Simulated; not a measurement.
## Notes on CsYCdSe3

```
Cs Y Cd Se
1.0
     4.05078   -0.02637    0.01359
     2.07460   -7.66787    0.00795
    -0.03547    0.00162  -10.61452
Cs Y Cd Se
2 2 2 6
Direct
  0.76960 0.52568 0.76761
  0.24100 0.47792 0.25876
  0.96734 0.98223 0.99529
  0.01591 0.98972 0.47372
  0.52467 0.08898 0.76945
  0.53832 0.88208 0.24179
  0.42258 0.23683 0.95224
  0.56272 0.76553 0.45453
  0.65760 0.72755 0.05996
  0.35546 0.23823 0.55266
  0.02734 0.86077 0.75290
  0.95464 0.11850 0.23643
```

Single point with r2SCAN, no spin polarisation. Cutoff 500 eV, PAW datasets, 5×3×2 Γ-centred k mesh, fermi-dirac filling (width 0.1 eV).

**Question.** Metal or insulator? Give the gap.

**Answer.** The gap on the k mesh is 2.48 eV; the mesh may miss the band edges, so the true gap of this level can be smaller.

**Question.** Which orbitals make up the band edges?

**Answer.** Within 0.7 eV of the edges, the states project mainly on Se p (90 %) below the gap and on Y d (65 %) and Se p (13 %) above it.

**Question.** Describe some of the short contacts.

**Answer.** Cd–Se at 2.25 Å: least valence density 0.74 e/Å³ and ELF 0.35 there. Y–Se at 2.45 Å: least valence density 0.56 e/Å³ and ELF 0.32 there. Y–Cd at 2.97 Å: least valence density 0.19 e/Å³ and ELF 0.10 there. These are pseudo-fields; inside the PAW spheres they differ from the all-electron ones.

**Question.** Is the cell too large or too small?

**Answer.** The pressure is 11.8 GPa (compression positive), so with the atoms held at these fractions the cell would first expand; the forces are large, so a full relaxation may end otherwise. The principal stresses 5.5, 12.4, 17.5 GPa differ, so its shape would change too.

**Question.** Where is the largest force?

**Answer.** The largest is on Cd5: 4.65 eV/Å, components (-2.06, 0.14, 4.17). It makes 140° with the line to a nearest neighbour, Se7 at 2.25 Å, pointing away from it.

Origin: a known structure type with other elements, at an estimated volume, so it need not be a known compound. Caveats: an odd or shifted mesh can miss the band edges, so this level's true gap may be smaller; atoms or cell far from equilibrium.

Run time: the run behind this (12 atoms in its input) needed 3 min of wall time on one thread (processor not recorded). The program was a development build.
